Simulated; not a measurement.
# FeF3 (ReO3-type structure)

Level of theory: DFT, PBE, scalar-relativistic, collinear spin; plane waves to 420 eV with PAW datasets, Γ-centred 8×8×8 mesh, 0.05 eV Gaussian smearing; PAW files: the program's generated set soft_2.

```xyz
4
Lattice="3.9159 0.0000 0.0000 0.0000 3.9159 0.0000 0.0000 0.0000 3.9159" Properties=species:S:1:pos:R:3 pbc="T T T"
Fe    0.0000    0.0000    0.0000
F     1.9580    0.0000    0.0000
F     0.0000    0.0000    1.9580
F     0.0000    1.9580    0.0000
```

The start was a prototype's sites filled with these elements. The Crystallography Open Database lists the compound in space groups R-3c, Fd-3m, so this is a trial structure. The ideal cubic cell shuts out tilts of the octahedra, which such structures often take.

The geometry is fixed. Moments are started on Fe in several ways. q is the propagation vector of an order in a doubled cell, in units of this cell's reciprocal vectors; doubled cells take an equivalent mesh or are counted from a ferromagnetic run in the same cell, unless said otherwise. Energies count from the first row, the state in which the cell was relaxed.

The starts:
- ferromagnetic
- no spin polarisation
- antiparallel, q = (0, 0, 1/2)
- antiparallel, q = (0, 1/2, 1/2)
- antiparallel, q = (1/2, 1/2, 1/2)
- small parallel moments

Task: Which start ends lowest, and how far above it lies the solution without spin polarisation?

Result: Lowest: antiparallel, q = (1/2, 1/2, 1/2). Without spin polarisation the energy is 553 meV/atom higher.

| start | largest typed moment (μB) | ΔE (meV/atom) | gap on the mesh (eV) | P (GPa) | final spin moments (μB) |
| --- | --- | --- | --- | --- | --- |
| ferromagnetic | 4.37* | 0.0 | 0.03 | -0.1 | Fe 3.96; F 0.21 |
| no spin polarisation | 0.00 | 477.7 | metal | -12.3 | none |
| antiparallel, q = (0, 0, 1/2) | 5.00* | -27.6 | 0.02 | -0.7 | Fe 3.91, -3.91; F 0.20, -0.20 |
| antiparallel, q = (0, 1/2, 1/2) | 5.00* | -52.8 | 0.93 | -1.3 | Fe 3.87, -3.87; F 0.19, -0.19 |
| antiparallel, q = (1/2, 1/2, 1/2) | 5.00* | -75.6 | 1.91 | -1.9 | Fe 3.83, -3.83 |
| small parallel moments | 0.50 | 0.0 | 0.03 | -0.1 | Fe 3.96; F 0.21 |

A star marks runs that didn't start from the typed moments alone: the program put its own moment for the open shell in their place.

Without spin polarisation the pressure is 10.4 GPa lower than in the lowest state, so the magnetic solution wants the larger cell.

Relaxed again in its lowest state, the crystal takes 14.72 Å³/atom against the 15.01 of these rows, with moments up to 3.82 μB, and lies 77 meV/atom under the first row.

Gaps under about 0.06 eV aren't resolved at this smearing.

Only orders that fit these small cells were tried, so the real crystal's order may be another.

Site moments are of spin, integrated over atomic spheres. A gap on the mesh alone may be smaller, or close, between its points.

Time and hardware: 7 of the runs behind this (inputs of 4 to 8 atoms) took 1.5 to 60 s of wall time each (median 9.1 s), on 2 threads of Arm Neoverse V2. Launch command: `dft run input.yaml --threads 2 --pin off --max-ram 2662MiB --backend cpu --events-out ev --progress --plain --runs-dir out`. The hosts were shared, and the program was a development build.
